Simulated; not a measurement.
Method: DFT PBE, scalar-relativistic, plane waves, PAW. Settings of the last relaxation (8-atom cell): 420 eV, 6×6×2 k points, Gaussian smearing of 0.02 eV, no spin polarisation.

The zero of energy is the elements' standard structures at the same level; no fitted shifts are applied.

Task: Suggest a trial structure for a trigonal semiconductor made of Mg, Te and Zn, with a gap near 1.5 eV, a formation energy near −0.76 eV/atom and about 33 Å³ per atom, in a cell of 8 atoms.

Result: Mg3ZnTe4, space group P3m1 (No. 156). Mg on its first site is surrounded by 4 Te at 2.80–2.83 Å; Mg on its second site is surrounded by 4 Te at 2.79–2.82 Å; Zn has 4 Te at 2.69–2.75 Å; Te on its first site is surrounded by 3 Zn at 2.75 Å and 1 Mg at 2.83 Å; 4 more sites not described.

```
Mg Zn Te
1.0
     4.53752    0.00000    0.00000
    -2.26876    3.92961    0.00000
     0.00000    0.00000   14.91083
Mg Zn Te
3 1 4
Direct
  0.33333 0.66667 0.00492
  0.33333 0.66667 0.49544
  0.66667 0.33333 0.75029
  0.66667 0.33333 0.25038
  0.33333 0.66667 0.19476
  0.33333 0.66667 0.68450
  0.66667 0.33333 0.43050
  0.66667 0.33333 0.93922
```

The volume per atom is 33.23 Å³. The density is 4.05 g/cm³ and the formation energy is −0.765 eV/atom. The gap on the 6×6×2 mesh of the 8-atom cell is 1.48 eV.

It was reached by relaxing an invented guess, and it needn't be the stable form of this composition. Other answers may fit too; this one was computed.

Spin–orbit coupling, which can matter for Te, is left out. Kohn–Sham gaps at this level usually fall short of measured ones. The missing spin–orbit coupling can work the other way here. The reference form of Te is held partly by dispersion forces, which this level lacks. Symmetry constrained the relaxation, so the result can be a saddle point.

Wall-clock times with 8 atoms in the input, where recorded: PBE single point, 8.1 s; PBE cell relaxation (2 runs), 46 to 52 s each. They ran on one thread of Intel Xeon 6975P-C (Granite Rapids). Launch command: `dft run input.yaml --threads 1 --pin off --max-ram 2560MiB --backend cpu --events-out ev --progress --plain --runs-dir out`. This isn't a like-for-like benchmark. The hosts were shared with other jobs. The program was a development build.
